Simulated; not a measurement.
# TlBiTe2: the cell at several levels of theory, part 2 of 3

The system is an ordered 4-atom cell of TlBiTe2 on the rocksalt lattice (R-3m), a generated structure that needn't be the ground state.

Plane waves. Earlier steps stand in the parts before.

## Step 3: r2SCAN: cell and atoms

The cell of step 2 is the starting point.

Input file input.yaml:

```yaml
crystal:
  lattice:
    - [2.2930046761, 1.323866867, 7.9628705241]
    - [-2.2930046761, 1.323866867, 7.9628705241]
    - [0.0, -2.6477337341, 7.9628705241]
  atoms:
    - { symbol: Tl, position: [1.0, 0.0, 0.0] }
    - { symbol: Bi, position: [0.5, 0.5, 0.5] }
    - { symbol: Te, position: [0.2407203187, 0.2407203187, 0.2407203187] }
    - { symbol: Te, position: [0.7592796813, 0.7592796813, 0.7592796813] }
kpoints:
  mp_grid: { grid: [6, 6, 6] }
hamiltonian:
  xc: r2scan
scf:
  occupations: { method: fermi_dirac, width: 0.02 }
relax:
  f_tol: 0.005
  cell: {}
```

The run is started by

```bash
$ dft run input.yaml --threads 2 --pin off --max-ram 2211MiB --backend cpu --events-out ev --progress --plain --runs-dir out
```

Output:

```text
Warning: RAYON_NUM_THREADS=2 ignored (pool sized by the plan → 2); use --threads N
basis.fft_grid_basis auto: the FFT boxes are laid along the combinations [[1, 0, -1], [0, 1, -1], [0, 0, 1]] of the cell's own vectors, 4.586, 4.586 and 8.392 Å long. The dense box has 36×36×64 points. Along the cell's own vectors, as sized, it would have 64×64×64, 3.16 times as many. Of the 12 symmetry operations that the crystal satisfies within crystal.symmetry.tolerance (time reversal apart; of a slab, those that keep its plane) the dense box along the cell's own vectors carries 12, and the one as laid loses 8 of those. basis.fft_grid_basis: typed keeps the cell's own vectors: state it where this run's energies or levels are differenced outside the engine with another run's, or held beside a run that keeps those vectors.
Engine: dft, aarch64-unknown-linux-gnu
Pseudopotentials: kind: paw
Pseudopotential: Tl, paw, valence charge 13, recommended cutoff 500 eV (meta_gga), Tl.paw
Pseudopotential: Bi, paw, valence charge 15, recommended cutoff 500 eV (meta_gga), Bi.paw
Pseudopotential: Te, paw, valence charge 16, recommended cutoff 500 eV (meta_gga), Te.paw
Functional definition: r2SCAN
  parameter k0 = 0.174
  parameter k1 = 0.065
  parameter a1 = 4.9479
  exchange = r2scan_x(k0 = k0, k1 = k1, a1 = a1)
  correlation = r2scan_c
Crystal: 4 atoms, lattice volume = 145.034 Å³
Basis set: ecut = 500 eV, 3725 PW (Γ), FFT grids on a1−a3, a2−a3, a3, exchange–correlation on 144×144×256 points (64 copies of the dense FFT grid, shifted against one another)
Bands: 36, of which v1, the nominal top of the filled ones, is band 30 counted from 1 (29 counted from 0)
Symmetry: 12 space group operations
Space group: R-3m (ITA 166), of the structure as read, at distance tolerance 5.3e-5 Å
k-points: 32 of 216
Non-local potential: Tl, projectors of the file, l = 0: 2, l = 1: 2, l = 2: 2, l = 3: 1
Non-local potential: Bi, projectors of the file, l = 0: 2, l = 1: 2, l = 2: 2, l = 3: 2
Non-local potential: Te, projectors of the file, l = 0: 2, l = 1: 2, l = 2: 2, l = 3: 2
PAW form: soft (Blöchl's): semilocal exchange-correlation on the pseudo side does not see the compensation charge
PAW frozen core: Tl, regenerated for the run's functional (the file was generated under x = pbe(κ = 0.804, μ = 0.2195149727645171), c = pbe(β = 0.06672455060314922))
PAW frozen core: Bi, regenerated for the run's functional (the file was generated under x = pbe(κ = 0.804, μ = 0.2195149727645171), c = pbe(β = 0.06672455060314922))
PAW frozen core: Te, regenerated for the run's functional (the file was generated under x = pbe(κ = 0.804, μ = 0.2195149727645171), c = pbe(β = 0.06672455060314922))
PAW one-centre angular grid: Tl, 590 points (default); XC on 160 Gauss nodes
PAW one-centre angular grid: Bi, 590 points (default); XC on 160 Gauss nodes
PAW one-centre angular grid: Te, 590 points (default); XC on 160 Gauss nodes
Initial density: superposition of atomic densities (neutral atoms: chi_scale 0, normalization atom), corrected by the library's trained network
Initial wavefunctions: pseudopotential atomic-orbital guess
Functional: x = r2scan, c = r2scan; τ floored in thin density (d = 2e-4 eV/Å³)
SCF iter   1: F=—  HF=-37860.710378 eV  |F-HF|=—  |Δ(HF+E_count)|=         —  Δρ=4.39e-3  dr2=2.58e-2  dr2_τ=6.15e-3  ethr=1.77e-3  ⟨swp⟩=9.3  Hψ=5606  notcnv=0
preconditioner: auto → Resta (q_TF=auto, 2.355 Å⁻¹)  ε∞=3.5  [insulator: Δε(μ)=0.683 eV  Ē_g=10.576 eV  σ=0.020 eV  W_gap=1.00  n_scr=28 (ndim 8)  ℏωp=16.9 eV  f_vac=0.034  D(μ)=0.00/eV (n_scr^D=0)  ε∞_Penn≈3.5]
SCF iter   2: F=—  HF=-37860.711268 eV  |F-HF|=—  |Δ(HF+E_count)|=   8.89e-4  Δρ=1.78e-3  dr2=3.76e-3  dr2_τ=4.19e-4  ethr=4.30e-5  ⟨swp⟩=2.7  Hψ=2053  notcnv=0  defer=45
SCF iter   3: F=—  HF=-37860.711549 eV  |F-HF|=—  |Δ(HF+E_count)|=   2.81e-4  Δρ=5.36e-4  dr2=4.38e-4  dr2_τ=1.35e-5  ethr=6.27e-6  ⟨swp⟩=2.0  Hψ=1714  notcnv=0  defer=13
automatic band count: iteration 3 solves 35 bands in place of 36: the levels show a gap, and the empty bands left out lie too high to hold charge; the band table lists the bands solved (type scf.n_extra_bands for more)
SCF iter   4: F=—  HF=-37860.711704 eV  |F-HF|=—  |Δ(HF+E_count)|=   1.55e-4  Δρ=1.43e-4  dr2=5.35e-5  dr2_τ=1.94e-6  ethr=7.30e-7  ⟨swp⟩=2.0  Hψ=1576  notcnv=0  defer=13
SCF iter   5: F=—  HF=-37860.711676 eV  |F-HF|=—  |Δ(HF+E_count)|=   2.75e-5  Δρ=4.66e-5  dr2=2.71e-6  dr2_τ=9.16e-8  ethr=8.91e-8  ⟨swp⟩=2.7  Hψ=1984  notcnv=0  defer=13
SCF iter   6: F=—  HF=-37860.711679 eV  |F-HF|=—  |Δ(HF+E_count)|=   2.34e-6  Δρ=8.88e-6  dr2=1.78e-7  dr2_τ=6.55e-9  ethr=4.51e-9  ⟨swp⟩=2.1  Hψ=2036  notcnv=0  defer=13
SCF iter   7: F=-37860.711679 eV  HF=-37860.711679 eV  |F-HF|=8.79e-9  |Δ(HF+E_count)|=   1.36e-8  Δρ=3.29e-6  dr2=1.76e-8  dr2_τ=3.54e-10  ethr=1.67e-10  ⟨swp⟩=5.0  Hψ=4241  notcnv=0
SCF 1 converged in 7 iterations: F = -37860.711679 eV  dr2 = 1.76e-8
relax step   1: F+E_penalty+E_count = -37860.71167860 eV  Δ(F+E_penalty+E_count) = +0.000e0 eV  max|allowed force component| = 4.582e-2 eV/Å  Δτ_max = 0.0000 Å  P = -0.619 GPa  Ω = 145.034 Å³  (7 SCF iters, dr2 threshold 1.00e-7 eV, accepted)
Crystal: 4 atoms, lattice volume = 142.196 Å³
Basis set: ecut = 500 eV, 3623 PW (Γ), FFT grids on a1−a3, a2−a3, a3, exchange–correlation on 144×144×256 points (64 copies of the dense FFT grid, shifted against one another)
Initial density: handed on by an earlier stage of this run
Initial wavefunctions: those handed on with the density
iter 1 solved again at ethr=3.24e-6 eV; its pass at ethr=3.10e-3 eV (dr2=1.94e-3 eV) is discarded
SCF iter   1: F=—  HF=-37860.695107 eV  |F-HF|=—  |Δ(HF+E_count)|=         —  Δρ=6.07e-4  dr2=1.90e-3  dr2_τ=9.76e-3  ethr=3.24e-6  ⟨swp⟩=2.2  Hψ=6098  notcnv=0
automatic band count: iteration 1 solves 35 bands in place of 36: the levels show a gap, and the empty bands left out lie too high to hold charge; the band table lists the bands solved (type scf.n_extra_bands for more)
preconditioner: auto → Resta (q_TF=auto, 2.363 Å⁻¹)  ε∞=3.8  [insulator: Δε(μ)=0.652 eV  Ē_g=10.254 eV  σ=0.020 eV  W_gap=1.00  n_scr=28 (ndim 8)  ℏωp=17.1 eV  f_vac=0.033  D(μ)=0.00/eV (n_scr^D=0)  ε∞_Penn≈3.8]
SCF iter   2: F=—  HF=-37860.714548 eV  |F-HF|=—  |Δ(HF+E_count)|=   1.94e-2  Δρ=3.03e-4  dr2=3.28e-4  dr2_τ=6.53e-6  ethr=3.16e-6  ⟨swp⟩=2.9  Hψ=2007  notcnv=0
SCF iter   3: F=—  HF=-37860.714532 eV  |F-HF|=—  |Δ(HF+E_count)|=   1.60e-5  Δρ=1.61e-4  dr2=4.96e-5  dr2_τ=1.06e-6  ethr=5.47e-7  ⟨swp⟩=2.0  Hψ=1274  notcnv=0
SCF iter   4: F=—  HF=-37860.714546 eV  |F-HF|=—  |Δ(HF+E_count)|=   1.36e-5  Δρ=6.34e-5  dr2=1.01e-5  dr2_τ=1.40e-7  ethr=8.27e-8  ⟨swp⟩=2.3  Hψ=1504  notcnv=0
SCF iter   5: F=-37860.714548 eV  HF=-37860.714548 eV  |F-HF|=1.53e-8  |Δ(HF+E_count)|=   1.90e-6  Δρ=1.11e-5  dr2=2.76e-7  dr2_τ=1.15e-8  ethr=6.67e-10  ⟨swp⟩=4.0  Hψ=5289  notcnv=0
SCF 2 converged in 5 iterations: F = -37860.714548 eV  dr2 = 2.76e-7
relax step   2: F+E_penalty+E_count = -37860.71454790 eV  Δ(F+E_penalty+E_count) = -2.869e-3 eV  max|allowed force component| = 1.059e-1 eV/Å  Δτ_max = 0.0130 Å  P = +0.283 GPa  Ω = 142.196 Å³  energy of the carried Pulay correction = +2.728e-4 eV  (5 SCF iters, dr2 threshold 4.00e-7 eV, accepted)
Crystal: 4 atoms, lattice volume = 142.489 Å³
Basis set: ecut = 500 eV, 3641 PW (Γ), FFT grids on a1−a3, a2−a3, a3, exchange–correlation on 144×144×256 points (64 copies of the dense FFT grid, shifted against one another)
iter 1 solved again at ethr=4.43e-7 eV; its pass at ethr=3.10e-3 eV (dr2=2.66e-4 eV) is discarded
SCF iter   1: F=—  HF=-37860.712524 eV  |F-HF|=—  |Δ(HF+E_count)|=         —  Δρ=4.07e-4  dr2=2.58e-4  dr2_τ=6.65e-3  ethr=4.43e-7  ⟨swp⟩=3.0  Hψ=5989  notcnv=0
automatic band count: iteration 1 solves 35 bands in place of 36: the levels show a gap, and the empty bands left out lie too high to hold charge; the band table lists the bands solved (type scf.n_extra_bands for more)
preconditioner: auto → Resta (q_TF=auto, 2.362 Å⁻¹)  ε∞=3.8  [insulator: Δε(μ)=0.658 eV  Ē_g=10.221 eV  σ=0.020 eV  W_gap=1.00  n_scr=28 (ndim 8)  ℏωp=17.0 eV  f_vac=0.034  D(μ)=0.00/eV (n_scr^D=0)  ε∞_Penn≈3.8]
SCF iter   2: F=—  HF=-37860.716548 eV  |F-HF|=—  |Δ(HF+E_count)|=   4.02e-3  Δρ=2.73e-4  dr2=9.33e-5  dr2_τ=1.10e-6  ethr=4.30e-7  ⟨swp⟩=2.2  Hψ=2248  notcnv=0
SCF iter   3: F=—  HF=-37860.716547 eV  |F-HF|=—  |Δ(HF+E_count)|=   5.55e-7  Δρ=5.91e-5  dr2=3.87e-6  dr2_τ=3.93e-7  ethr=1.56e-7  ⟨swp⟩=2.0  Hψ=2080  notcnv=0
SCF iter   4: F=—  HF=-37860.716551 eV  |F-HF|=—  |Δ(HF+E_count)|=   3.37e-6  Δρ=2.13e-5  dr2=6.25e-7  dr2_τ=1.56e-8  ethr=6.45e-9  ⟨swp⟩=2.0  Hψ=2080  notcnv=0
SCF iter   5: F=-37860.716551 eV  HF=-37860.716551 eV  |F-HF|=3.65e-8  |Δ(HF+E_count)|=   6.34e-7  Δρ=8.20e-6  dr2=6.89e-8  dr2_τ=2.48e-9  ethr=6.67e-10  ⟨swp⟩=5.0  Hψ=4076  notcnv=0
SCF 3 converged in 5 iterations: F = -37860.716551 eV  dr2 = 6.89e-8
relax step   3: F+E_penalty+E_count = -37860.71655118 eV  Δ(F+E_penalty+E_count) = -2.003e-3 eV  max|allowed force component| = 1.529e-2 eV/Å  Δτ_max = 0.0197 Å  P = +0.005 GPa  Ω = 142.489 Å³  energy of the carried Pulay correction = +2.444e-4 eV  (5 SCF iters, dr2 threshold 4.00e-7 eV, accepted)
Crystal: 4 atoms, lattice volume = 142.638 Å³
iter 1 solved again at ethr=2.91e-8 eV; its pass at ethr=3.10e-3 eV (dr2=1.75e-5 eV) is discarded
SCF iter   1: F=—  HF=-37860.716451 eV  |F-HF|=—  |Δ(HF+E_count)|=         —  Δρ=7.84e-5  dr2=1.36e-5  dr2_τ=2.30e-4  ethr=2.91e-8  ⟨swp⟩=3.0  Hψ=6224  notcnv=0
automatic band count: iteration 1 solves 35 bands in place of 36: the levels show a gap, and the empty bands left out lie too high to hold charge; the band table lists the bands solved (type scf.n_extra_bands for more)
preconditioner: auto → Resta (q_TF=auto, 2.362 Å⁻¹)  ε∞=3.8  [insulator: Δε(μ)=0.657 eV  Ē_g=10.218 eV  σ=0.020 eV  W_gap=1.00  n_scr=28 (ndim 8)  ℏωp=17.0 eV  f_vac=0.035  D(μ)=0.00/eV (n_scr^D=0)  ε∞_Penn≈3.8]
SCF iter   2: F=—  HF=-37860.716628 eV  |F-HF|=—  |Δ(HF+E_count)|=   1.77e-4  Δρ=5.18e-5  dr2=5.69e-6  dr2_τ=5.19e-8  ethr=2.27e-8  ⟨swp⟩=2.6  Hψ=2360  notcnv=0
SCF iter   3: F=—  HF=-37860.716627 eV  |F-HF|=—  |Δ(HF+E_count)|=   4.18e-7  Δρ=1.55e-5  dr2=5.82e-7  dr2_τ=2.17e-8  ethr=9.48e-9  ⟨swp⟩=2.2  Hψ=1527  notcnv=0
SCF iter   4: F=—  HF=-37860.716627 eV  |F-HF|=—  |Δ(HF+E_count)|=   8.70e-8  Δρ=5.81e-6  dr2=5.67e-8  dr2_τ=1.16e-9  ethr=9.70e-10  ⟨swp⟩=2.0  Hψ=1428  notcnv=0
SCF iter   5: F=-37860.716627 eV  HF=-37860.716627 eV  |F-HF|=1.47e-9  |Δ(HF+E_count)|=   4.43e-8  Δρ=2.46e-6  dr2=1.15e-8  dr2_τ=1.87e-10  ethr=2.44e-11  ⟨swp⟩=5.2  Hψ=4287  notcnv=0
SCF 4 converged in 5 iterations: F = -37860.716627 eV  dr2 = 1.15e-8
relax step   4: F+E_penalty+E_count = -37860.71662731 eV  Δ(F+E_penalty+E_count) = -7.613e-5 eV  max|allowed force component| = 5.761e-4 eV/Å  Δτ_max = 0.0032 Å  P = -0.006 GPa  Ω = 142.638 Å³  energy of the carried Pulay correction = +2.300e-4 eV  (5 SCF iters, dr2 threshold 1.46e-8 eV, accepted)
Initial wavefunctions: pseudopotential atomic-orbital guess (no wavefunctions were taken with the density)
iter 1 solved again at ethr=1.53e-7 eV; its pass at ethr=3.10e-3 eV (dr2=9.18e-5 eV) is discarded
SCF iter   1: F=—  HF=-37860.716448 eV  |F-HF|=—  |Δ(HF+E_count)|=         —  Δρ=1.21e-5  dr2=3.75e-8  dr2_τ=1.95e-7  ethr=1.53e-7  ⟨swp⟩=4.3  Hψ=8866  notcnv=0
eigensolver tolerance schedule: the retry pair's looser diagonalisation over-reported the residual by 2448.45 of it (diagonalisation noise at 0.14 of the residual, at the tolerance the schedule requests for it); recorded, not acted on — ethr = c·dr2/N_el stays at c = 1.0e-1
preconditioner: auto → Resta (q_TF=auto, 2.362 Å⁻¹)  ε∞=3.6  [insulator: Δε(μ)=0.657 eV  Ē_g=10.566 eV  σ=0.020 eV  W_gap=1.00  n_scr=28 (ndim 8)  ℏωp=17.0 eV  f_vac=0.035  D(μ)=0.00/eV (n_scr^D=0)  ε∞_Penn≈3.6]
SCF iter   2: F=—  HF=-37860.716414 eV  |F-HF|=—  |Δ(HF+E_count)|=   3.41e-5  Δρ=6.14e-6  dr2=8.47e-9  dr2_τ=3.86e-9  ethr=6.24e-11  ⟨swp⟩=3.0  Hψ=2767  notcnv=0
SCF iter   3: F=—  HF=-37860.716414 eV  |F-HF|=—  |Δ(HF+E_count)|=   2.82e-8  Δρ=9.52e-7  dr2=9.95e-10  dr2_τ=1.49e-10  ethr=1.41e-11  ⟨swp⟩=2.0  Hψ=2083  notcnv=0
SCF iter   4: F=—  HF=-37860.716414 eV  |F-HF|=—  |Δ(HF+E_count)|=  4.80e-10  Δρ=3.13e-7  dr2=1.23e-10  dr2_τ=8.22e-12  ethr=1.66e-12  ⟨swp⟩=2.0  Hψ=2112  notcnv=0
SCF iter   5: F=-37860.716414 eV  HF=-37860.716414 eV  |F-HF|=1.46e-11  |Δ(HF+E_count)|=  1.38e-10  Δρ=7.66e-8  dr2=8.57e-12  dr2_τ=5.25e-13  ethr=1.00e-12  ⟨swp⟩=5.1  Hψ=4277  notcnv=0
SCF 5 converged in 5 iterations: F = -37860.716414 eV  dr2 = 8.57e-12
relax step   5: F+E_penalty+E_count = -37860.71641385 eV  Δ(F+E_penalty+E_count) = +2.135e-4 eV  max|allowed force component| = 6.024e-4 eV/Å  Δτ_max = 0.0000 Å  P = -0.008 GPa  Ω = 142.638 Å³  stress off target by 1.48e-2 GPa  SCF on the basis re-selected at this cell (its energy is not comparable with the rows above)  (5 SCF iters)
basis re-selected at this cell: Δ(F+E_penalty+E_count) = +2.135e-4 eV, ΔP = -0.002 GPa vs the last step (what re-selecting the basis moved, of the pressure what is left beyond the Pulay correction that the steps carried, after the strain that the cell walked since its last selection, with what the two solves' SCF thresholds leave and, on support functions, any second-order correction that the steps lacked; it is no measure of the basis error at this ecutwfc). This SCF's stress stands 1.48e-2 GPa from its target on what of the cell is left free (relax.cell.stress_tol is 5.00e-2 GPa) and its largest allowed force component is 6.02e-4 eV/Å (relax.f_tol is 5.00e-3 eV/Å): within both
SCF converged after 5 iterations
Free energy (F): -37860.716414 eV
Harris-Foulkes:  -37860.716414 eV  (|F-HF|=1.46e-11)
Internal energy: -37860.716414 eV  (E = F + TS)
E sigma→0 (E₀):  -37860.716414 eV
Fermi energy:    8.191968 eV
--- Per-component energies (eV) ---
  E_band       = -725.162505
  E_kinetic    = 992.692378
  E_local      = -5347.317145  (includes V_loc(G=0)·N_el)
  E_nonlocal   = 260.318873
  E_hartree    = 2612.730210
  E_xc         = -590.335872
  E_vxc        = -536.742620  (∫ρ·V_xc dr)
  E_paw        = -30251.661032  (= ΣΔE_a)
  E_vpaw       = -1356.016447  (= ΣTr[D̂ρ^β])
  E_aug_tail   = -0.000316  (compensation charges beyond the density's cutoff)
  E_vtau       = 36.442363  (kinetic-family band-sum trace: ∫τ·v_τ [+ j·A + Jᵃ·Aᵃ] dr)
  E_ewald      = -5539.628528
  E_core_change = 2.485019  (= ΣΔE_core)
  E_smearing   = -0.000000  (= −TS)
  E_closure    = -0.000000  (closes the sum)
  Σ components = -37860.716414   (vs F -37860.716414, Δ=0.00e0)
--- Forces (eV/Å), atoms counted from 1 ---
  atom   1  Tl    -0.00000000     0.00000000    -0.00000000
  atom   2  Bi    -0.00000000     0.00000000    -0.00000000
  atom   3  Te     0.00000000    -0.00000000     0.00060239
  atom   4  Te     0.00000000     0.00000000    -0.00060239
  max |Σ_I F_I| component: 1.08e-19 eV/Å
--- Stress (GPa, compression-positive) ---
       -0.004467       0.000000      -0.000000
        0.000000      -0.004467       0.000000
       -0.000000       0.000000      -0.014823
  P = ⅓ Tr σ = -0.0079 GPa (-0.079 kbar)
--- Relaxed structure (4 steps of the walk, 4 accepted, 1 SCFs on fresh bases) ---
  F+E_penalty+E_count = -37860.71641385 eV   max|allowed force component| = 6.024e-4 eV/Å   (the final SCF, on the basis selected at the relaxed cell)
  cell:  # Å, volume = 142.6380 Å³
    - [2.277308807215345, 1.3148048528570673, 7.939639185781429]
    - [-2.277308807215345, 1.3148048528570673, 7.939639185781429]
    - [3.4688462486780975e-34, -2.6296097057639876, 7.9396391857731725]
  atoms:
    - { symbol: Tl, position: [1.0, 5.551115123125783e-17, -1.1102230246251565e-16] }
    - { symbol: Bi, position: [0.5000000000000001, 0.5000000000000001, 0.5] }
    - { symbol: Te, position: [0.2408639340938644, 0.2408639340938644, 0.24086393409386433] }
    - { symbol: Te, position: [0.7591360659061358, 0.7591360659061358, 0.7591360659061358] }
```

Run time: 38 s. Hardware: 2 threads of Arm Neoverse V2, shared host; peak memory 0.88 GiB.

Step by step:

```csv
step,energy change (meV/atom),largest force (eV/Å),pressure (GPa),volume (Å³/atom)
1,0.0,0.0458,-0.62,36.259
2,-0.7,0.1059,0.28,35.549
3,-1.2,0.0153,0.00,35.622
4,-1.2,0.0006,-0.01,35.660
5,-1.2,0.0006,-0.01,35.660
```

Step 5 solves the same cell on a plane-wave basis chosen anew, so the energy can jump there without a move.

The table lists every geometry solved, with passes on a fresh basis, whose energies don't compare exactly with the rows above.

|  | before | after | change |
| --- | --- | --- | --- |
| a (Å) | 4.586 | 4.555 | -0.68 % |
| c (Å) | 23.889 | 23.819 | -0.29 % |
| volume (Å³/atom) | 36.259 | 35.660 | -1.65 % |
| shortest distance (Å) | 3.184 | 3.168 | -0.50 % |
| space group | R-3m | R-3m | same |

(Part 2 of 3 ends here.)
